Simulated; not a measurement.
Theory: DFT PBE, scalar-relativistic, plane waves, PAW. Cutoff 420 eV, Γ-centred meshes of about 0.25 Å⁻¹ or finer for metals and 0.3 Å⁻¹ for insulators (2π included), Gaussian smearing. No spin polarisation.

Structures of Ge₃Bi₂, relaxed with PBE:

A. Space group R-3m (No. 166), trigonal, a = 4.153 Å, c = 25.701 Å. Ge on a site of symmetry 3m has 3 Ge at 2.64 Å and 3 Bi at 3.12 Å; around Ge on a site of symmetry -3m lie 6 Bi at 2.96 Å; Bi is surrounded by 6 Ge at 2.96–3.12 Å.

B. Space group P-4m2 (No. 115), tetragonal, a = 4.322 Å, c = 7.127 Å. Ge on a site of symmetry -4m2 has 4 Ge at 2.74 Å and 4 Bi at 3.25 Å; Ge on a site of symmetry 2mm is surrounded by 2 Ge at 2.74 Å and 5 Bi at 3.03–3.15 Å; Bi is surrounded by 7 Ge at 3.03–3.25 Å.

C. Space group P6_3/mmc (No. 194), hexagonal, a = 3.906 Å, c = 19.848 Å. Ge on a site of symmetry 3m has 3 Ge at 2.70 Å, 1 Ge at 2.96 Å and 3 Bi at 3.26 Å; Ge on a site of symmetry -6m2 is surrounded by 6 Ge at 2.70 Å and 2 Bi at 3.83 Å; Bi is surrounded by 3 Bi at 3.19 Å, 3 Ge at 3.26 Å, 1 Ge at 3.83 Å and 6 Bi at 3.91 Å.

With PBE the energies per atom relative to A are: B +46 meV, C +34 meV.

Problem. Does r2SCAN, as single points on these cells at 500 eV, keep the order?

Solution. The order stays A < C < B.

| cell | group | coarse PBE screen (meV/atom, to 10) | PBE, fine mesh (meV/atom) | r2SCAN at the PBE cell (meV/atom) | r2SCAN pressure (GPa) | gap PBE (eV) | gap r2SCAN (eV) |
| --- | --- | --- | --- | --- | --- | --- | --- |
| A | R-3m | 0 | 0 | 0 | -1.8 | 0.00 | 0.00 |
| B | P-4m2 | 30 | 46 | 99 | -1.4 | 0.00 | 0.00 |
| C | P6_3/mmc | 50 | 34 | 69 | -1.5 | 0.00 | 0.00 |

Energies count from A, gaps are read on the mesh, and pressure is positive in compression.

Even the lowest cell shown lies +0.21 eV/atom against the elements' standard structures at this level. For metals, differences of a few meV/atom aren't resolved. Spin–orbit coupling, which can matter for Bi, is left out. Cells relaxed within their symmetry can be saddle points.

Wall time of the runs with 5 to 10 atoms in the input, where recorded: r2SCAN single point (3 runs), 2.2 to 4 min each; PBE cell relaxation (3 runs), 7.8 to 26 min each. They ran on one thread of Arm Neoverse N1. Launch command: `dft run input.yaml --threads 1 --pin off --max-ram 2560MiB --backend cpu --events-out ev --progress --plain --runs-dir out`. Each time covers all that its run computed. The hosts were shared, and the program was a development build.
